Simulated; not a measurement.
# Which functional gives which lattice for EuZn?

Starting cell:

```
CELL_PARAMETERS angstrom
3.80800 0.00000 0.00000
0.00000 3.80800 0.00000
0.00000 0.00000 3.80800
ATOMIC_POSITIONS crystal
Eu 0.00000 0.00000 0.00000
Zn 0.50000 0.50000 0.50000
```

Plane waves and PAW, scalar-relativistic (no spin–orbit coupling), 8×8×8 k-mesh. Spin-polarised, started with parallel moments of up to 7.7 μB. In the setting of the table the starting cell (space group Pm-3m) has 3.808 × 3.808 × 3.808 Å. Each functional was followed to zero pressure by scaling the cell, shape and atoms held, then fitted over four more volumes within ±4 % of it.

Order the functionals by equilibrium volume, smallest first.
A. PBE + D3(BJ) +U (Eu: 6.0 eV)
B. revPBE +U (Eu: 6.0 eV)
C. revPBE + D4 +U (Eu: 6.0 eV)
D. PBE + D4 +U (Eu: 6.0 eV)
E. revPBE + D3(BJ) +U (Eu: 6.0 eV)

E (25.87 Å³/atom), A (26.06 Å³/atom), D (26.57 Å³/atom), C (27.22 Å³/atom), B (29.00 Å³/atom).

What are the cells and stiffnesses?


| functional | V0 (Å³/atom) | cell | B0 (GPa) | B′ from the pressures | gap on the mesh | largest moment in an atom's sphere (μB) | cutoff (eV) |
| --- | --- | --- | --- | --- | --- | --- | --- |
| revPBE +U (Eu: 6.0 eV) | 29.00 | 3.872 × 3.872 × 3.872 Å | 26 | 4.5 | zero (metallic on this mesh) | 6.97 | 420 |
| revPBE + D3(BJ) +U (Eu: 6.0 eV) | 25.87 | 3.725 × 3.725 × 3.725 Å | 34 | 4.4 | zero (metallic on this mesh) | 6.94 | 420 |
| PBE + D4 +U (Eu: 6.0 eV) | 26.57 | 3.759 × 3.759 × 3.759 Å | 33 | 4.7 | zero (metallic on this mesh) | 6.95 | 420 |
| revPBE + D4 +U (Eu: 6.0 eV) | 27.22 | 3.791 × 3.791 × 3.791 Å | 30 | 4.5 | zero (metallic on this mesh) | 6.95 | 420 |
| PBE + D3(BJ) +U (Eu: 6.0 eV) | 26.06 | 3.735 × 3.735 × 3.735 Å | 34 | 4.5 | zero (metallic on this mesh) | 6.94 | 420 |

The volumes span 12.1 %, from revPBE + D3(BJ) +U (Eu: 6.0 eV) to revPBE +U (Eu: 6.0 eV), and the stiffness falls as the cell grows. Pairwise dispersion terms leave out the screening by a metal's electrons, and so tend to pull metals in too far. Adding D3(BJ) to revPBE pulls the cell in by 10.8 %.

Caveats: filled bands differ between k-points; not tested for a lower state; only parallel moments were run, and the real order may differ; state of the open shells carried from another run; the cell was built on a prototype listed for this compound, which may not be its ambient form.

Points behind the fit for revPBE + D3(BJ) +U (Eu: 6.0 eV):

```
V (Å³/atom)  E − Emin (meV/atom)  P (GPa)
     24.816                 4.83     1.51
     25.333                 1.20     0.73
     25.850                 0.00     0.02
     26.367                 0.98    -0.62
     26.884                 3.92    -1.18
```

The moments near 7 μB in every row point to divalent Eu with a half-filled 4f shell. The spread in volume therefore does not come from a change of valence. The localised 4f electrons contribute little to cohesion, which rests mainly on Eu 6s and 5d states mixing with Zn 4s and 4p, with some charge probably moving to the more electronegative Zn. Such bonding is soft, and it weakens further as expansion dilutes the valence electrons, in line with the drop in bulk modulus from 34 to 26 GPa.

The parent functional alone does not set the order of the volumes. revPBE gives a larger cell than PBE with D4 but a slightly smaller one with D3(BJ), probably because the damping is fitted separately to each functional and gives the more repulsive revPBE a stronger correction. Without an uncorrected PBE row, the contraction that dispersion causes in PBE cannot be separated from that functional's own equilibrium volume.

Timing: 32 of the runs behind this (inputs of 2 atoms) took 1.5 to 4 s of wall time each (median 3.1 s), on 4 threads of Arm Neoverse V2. Among them: PBE+U single point (2 runs), 2 to 2.4 s each; revPBE+U single point (6 runs), 2.4 to 4 s each. Launch command: `dft run input.yaml --threads 4 --pin off --max-ram 6144MiB --backend cpu --events-out ev --progress --plain --runs-dir out`. Each time covers all that its run computed. The hosts were shared, so the times are rough. The program was a development build.
